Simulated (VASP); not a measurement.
A run of VASP 6.6.1 is set up as follows.

Contents of POSCAR:

```
Rh
1.0
   -1.5352276116      1.5352276116      1.5352276116
    1.5352276116     -1.5352276116      1.5352276116
    1.5352276116      1.5352276116     -1.5352276116
Rh
1
Direct
    0.0000000000      0.0000000000      0.0000000000
```

Contents of INCAR.step1:

```
SYSTEM = Rh
PREC = Accurate ; ENCUT = 520
ISMEAR = -1 ; SIGMA = 0.05
LREAL = .False. ; LASPH = .True.
NELM = 100 ; NBANDS = 14
GGA = PE ; ALGO = Normal
EDIFF = 1E-4 ; LWAVE = .True.
LCHARG = .False.
```

INCAR.step2

```
SYSTEM = Rh
PREC = Accurate ; ENCUT = 520
EDIFF = 1E-6 ; ISMEAR = -1
SIGMA = 0.05 ; LREAL = .False.
LASPH = .True. ; NELM = 100
ALGO = Normal ; ISIF = 2
LWAVE = .False. ; LCHARG = .True.
METAGGA = R2SCAN ; LMIXTAU = .True.
LELF = .True. ; LVHAR = .True.
NBANDS = 14 ; ISTART = 1
```

File KPOINTS:

```
Automatic mesh
0
Gamma
  16 16 16
  0 0 0
```

Potentials or basis: VASP PAW PBE potentials, release 64 (Rh_pv).

Run with:

```console
$ cat potpaw_PBE.64/Rh_pv/POTCAR > POTCAR
$ cp INCAR.step1 INCAR
$ mpirun -np 1 vasp_std > vasp.out
$ cp INCAR.step2 INCAR
$ mpirun -np 1 vasp_std > vasp.out
```

(1) Estimate the pressure.

(2) Predict the band gap on the k mesh.

## Answers

(1) -4.9 GPa.

(2) none (metal or under the smearing width).

Caveat: the PAW data sets were made with another functional, which shifts forces and pressure a little.

The r2SCAN single point behind this took 38 s of wall time on one MPI rank of Intel Xeon 6975P-C (Granite Rapids). The host was shared, so the time is rough.
